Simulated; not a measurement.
Input and command of a plane-wave DFT calculation:

```yaml
crystal:
  lattice:
    - [0.0, 2.7651446189, 2.7651446189]
    - [2.7651446189, 0.0, 2.7651446189]
    - [2.7651446189, 2.7651446189, 0.0]
  atoms:
    - { symbol: Ti, position: [0.0, 0.0, 0.0] }
    - { symbol: Ru, position: [0.25, 0.25, 0.25] }
basis:
  ecutwfc: 420
kpoints:
  mp_grid: { grid: [18, 18, 18] }
hamiltonian:
  xc: pbe
scf:
  occupations: { method: gaussian, width: 0.1 }
output:
  forces: true
  stress: true
  eigenvalues: true
relax:
  adjacent_minimum: "off"
  f_tol: 0.01
  max_steps: 80
  cell: { stress_tol: 0.05 }
```

```bash
dft run input.yaml --threads 1 --pin off --max-ram 2560MiB --backend cpu --events-out ev --progress --plain --runs-dir out
```

Processor: Intel(R) Xeon(R) Platinum 8375C CPU @ 2.90GHz (Ice Lake), 1 thread, on a host shared with other jobs.

Task: Estimate time, memory and problem size.

Result: About 55 s on 1 thread of Intel(R) Xeon(R) Platinum 8375C CPU @ 2.90GHz (Ice Lake), on a shared host, peak memory 0.52 GiB. It solves 18 bands at 195 k points (the mesh reduced by the symmetry that the task leaves, which can be less than the crystal's) with about 869 plane waves (on the last cell), in 21 SCF iterations over 3 ionic steps.
